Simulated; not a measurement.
Level of theory: DFT PBE, scalar-relativistic, plane waves, PAW. All cells share a 420 eV cutoff and Γ-centred k meshes spaced at most about 0.3 Å⁻¹ (about 0.25 or finer for metals, 2π included). No spin polarisation.

Temperature and zero-point effects are left out.

Compare these two cells of Hf₃Al₂N₅, each relaxed at this level.

A.

Space group I4/mmm (No. 139). a = 3.125 Å, b = 3.125 Å, c = 22.128 Å, α = 90.00°, β = 90.00°, γ = 90.00°
```
atom  site  symmetry       x       y       z
  Hf    2a     4/mmm  0.0000  0.0000  0.0000
  Hf    4e       4mm  0.0000  0.0000  0.2021
  Al    4e       4mm  0.5000  0.5000  0.1006
   N    4e       4mm  0.0000  0.0000  0.0980
   N    4e       4mm  0.5000  0.5000  0.1878
   N    2b     4/mmm  0.5000  0.5000  0.0000
```

B.

Space group R-3m:H (No. 166). a = 3.082 Å, b = 3.082 Å, c = 38.542 Å, α = 90.00°, β = 90.00°, γ = 120.00°
```
atom  site  symmetry       x       y       z
  Hf    3a       -3m  0.0000  0.0000  0.0000
  Hf    6c        3m  0.6667  0.3333  0.9303
  Al    6c        3m  0.3333  0.6667  0.8636
   N    6c        3m  0.3333  0.6667  0.9646
   N    6c        3m  0.0000  0.0000  0.8926
   N    3b       -3m  0.6667  0.3333  0.8333
```

**Question.** Which form is favoured at zero pressure, and by what margin per atom?

**Answer.** B is lower, by 74 meV/atom. A has Hf and Al ordered on rock salt sites, space group I4/mmm (No. 139), 10.8 Å³/atom and no gap on its mesh; B has Hf and Al ordered on rock salt sites, space group R-3m (No. 166), 10.6 Å³/atom and no gap. Counting N atoms around Al and Hf (those within 1.25 times the shortest such distance or 1.15 times the sum of covalent radii, 1.27 where that leaves under three; a plus sign parts nearer from farther groups), A has Hf 6, Al 1+5 and B has Hf 6, Al 6. In A, around Hf on a site of symmetry 4/mmm lie 6 N at 2.17–2.21 Å, 4 Hf at 3.12 Å and 8 Al at 3.14 Å; Al is surrounded by 1 N at 1.93 Å, 5 N at 2.21–2.23 Å, 4 Al at 3.12 Å and 8 Hf at 3.14–3.15 Å; N on a site of symmetry 4mm is surrounded by 1 Hf at 2.17 Å, 4 Al at 2.21 Å and 1 Hf at 2.30 Å; 3 more sites not described. In B, Hf on a site of symmetry -3m has 6 N at 2.24 Å and 12 Hf at 3.08–3.22 Å; Al is surrounded by 6 N at 2.10–2.13 Å, 9 Al at 2.94–3.08 Å and 3 Hf at 3.13 Å; N on a site of symmetry 3m is surrounded by 6 Hf at 2.22–2.24 Å; 3 more sites not described. Both come from invented guesses.

Spin–orbit coupling, which can matter for Hf, is left out. Cells relaxed within their symmetry can be saddle points.
